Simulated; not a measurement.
A calculation with the unnamed code. Plane-wave DFT: an element X is put into a periodic supercell of the crystal below and the atoms relax. X is one of the candidates, and is told by the neutral defect's formation energy over the elements (uncorrected), its moments where the run had spin, and its relaxed neighbours, eight at most.

```
cell
1.0
     1.9662    1.1352    7.5452
    -1.9662    1.1352    7.5452
     0.0000   -2.2703    7.5452
Rb Lu S
1 1 2
Direct
  0.5000 0.5000 0.5000
  0.0000 0.0000 0.0000
  0.2697 0.2697 0.2697
  0.7303 0.7303 0.7303
```

- host atoms in supercell: 28
- functional: PBEsol
- wave cutoff: 420 eV
- k mesh: 2, 2, 2
- k shift: 0.5, 0.5, 0.5 mesh steps
- gaussian smearing: 0.02 eV
- start displacement: 0.05 angstrom
- electrons started on: no chosen atoms
- candidate elements: C, F, Nb, In, Hf, Pb
- found formation energy: 4.873 eV
- found largest move from host sites: 0.78 angstrom

| supercell vector | supercell times a (host cell vectors) | supercell times b (host cell vectors) | supercell times c (host cell vectors) |
| --- | --- | --- | --- |
| A | -1 | 0 | 2 |
| B | 2 | -1 | 0 |
| C | 0 | 2 | -1 |

| change element | change kind | change place a (host cell vectors) | change place b (host cell vectors) | change place c (host cell vectors) |
| --- | --- | --- | --- | --- |
| X | interstitial | 0.375 | 0.375 | 0.375 |

```
found neighbour element  found neighbour distance (angstrom)
                      S                                1.848
                      S                                1.855
                     Lu                                2.297
                     Lu                                  2.3
                     Lu                                2.411
```

**Question.** Which element is X?

**Answer.** C.

Caveats: one random start near the defect, so other minima are possible; the supercell is small.

Cost: 5 timed runs behind this (inputs of 4 to 29 atoms) took 4.7 s to 4.6 min of wall time each (median 7.3 s), on 8 threads of Arm Neoverse V1. For example: PBEsol single point (28 atoms), 7.3 s; PBEsol cell relaxation (2 runs, 4 atoms), 6 to 9.4 s each; PBEsol relaxation (29 atoms), 4.6 min. Launch command: `dft run input.yaml --threads 8 --pin off --max-ram 14336MiB --backend cpu --events-out ev --progress --plain --runs-dir out`. This isn't a like-for-like benchmark. The machines were shared, and the program was a development build.
